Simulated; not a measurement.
## Energy ranking of BeSeS3 structures

Method: DFT PBE, scalar-relativistic, plane waves, PAW. Settings: cutoff 420 eV, Γ-centred meshes spaced at most about 0.3 Å⁻¹, and about 0.25 Å⁻¹ or finer for metals (2π included), Gaussian smearing. No spin polarisation.

Energies over the elements count from the elements' standard structures at the same level, with no fitted energy shifts.

All energies are static (0 K, no zero-point motion). The comparison covers the computed candidates alone. Weakly bound directions are ill-defined at this level, which has no dispersion term (Amm2, R3m), and this can change margins and order among such cells. The zero gap of R3m, Pm-3m at 16.3 Å³/atom, Pm-3m at 21.3 Å³/atom may come from the functional, which often closes small gaps. The reference forms of S and Se are held partly by dispersion forces, which this level lacks.

Invented guesses were relaxed alike, and ends that match in structure were merged. ΔE counts from the first row. Coordination counts S atoms around Be and Se (those within 1.25 times the shortest such distance or 1.15 times the sum of covalent radii; the shortest distance is added where it is long for a bond). The ends were matched against large subsets of the Crystallography Open Database and the Materials Project, so a missing match doesn't prove that a structure is unreported.

```csv
#,reached from,type and space group,atoms,Å³/atom,coordination,ΔE (meV/atom),gap on mesh (eV),in databases
1,TiPN3 type (Amm2),Amm2 (No. 38),5,31.0,"Be 4, Se 2",0,0.00,no match
2,RbBrO3 type (R3m),R3m (No. 160),5,29.2,"Be 3, Se 3",28,0.00,no match
3,TiPbO3 type (Pm-3m),"cubic perovskite, Pm-3m (No. 221)",5,16.3,"Be 6, Se 12 from 3.1 Å",380,0.00,no match
4,CsPbI3 type (Pm-3m),"cubic perovskite, Pm-3m (No. 221)",5,21.3,"Be 12 from 3.4 Å, Se 6",952,0.00,no match
```

The lowest: Space group Amm2 (No. 38), orthorhombic, a = 3.527 Å, b = 7.951 Å, c = 11.052 Å. Around Be lie 4 S at 2.13 Å; Se has 2 S at 2.23 Å; around S on a site of symmetry m lie 2 Be at 2.13 Å and 1 S at 2.39 Å; S on a site of symmetry mm2 has 2 Se at 2.23 Å. Its energy over the elements is +0.11 eV/atom. The separate elements lie lower, so it is unstable against them. An observed structure of this formula, if there is one, may be missing.

```xyz
5
Lattice="3.5275 0.0000 0.0000 0.0000 3.9754 5.5262 0.0000 -3.9754 5.5262" Properties=species:S:1:pos:R:3 pbc="T T T"
Be    0.0000    0.0000    5.3159
Se    1.7637    0.0000    0.4133
S     1.7637    1.1951    5.2446
S     0.0000    0.0000    1.7756
S     1.7637   -1.1951    5.2446
```

The second: Space group R3m (No. 160), trigonal, a = 6.599 Å, c = 11.595 Å. Be is surrounded by 3 S at 2.05 Å; around Se lie 3 S at 2.24 Å; around S lie 1 Be at 2.05 Å and 1 Se at 2.24 Å. Counting S atoms around Be and Se, the first has Be 4, Se 2 and the second has Be 3, Se 3. The first holds S–S pairs (shortest 2.39 Å); in the second the shortest S–S distance is 3.24 Å. Cells relaxed within their symmetry can be saddle points. Some candidate types were left out of the draw beforehand, so a known form may be missing.
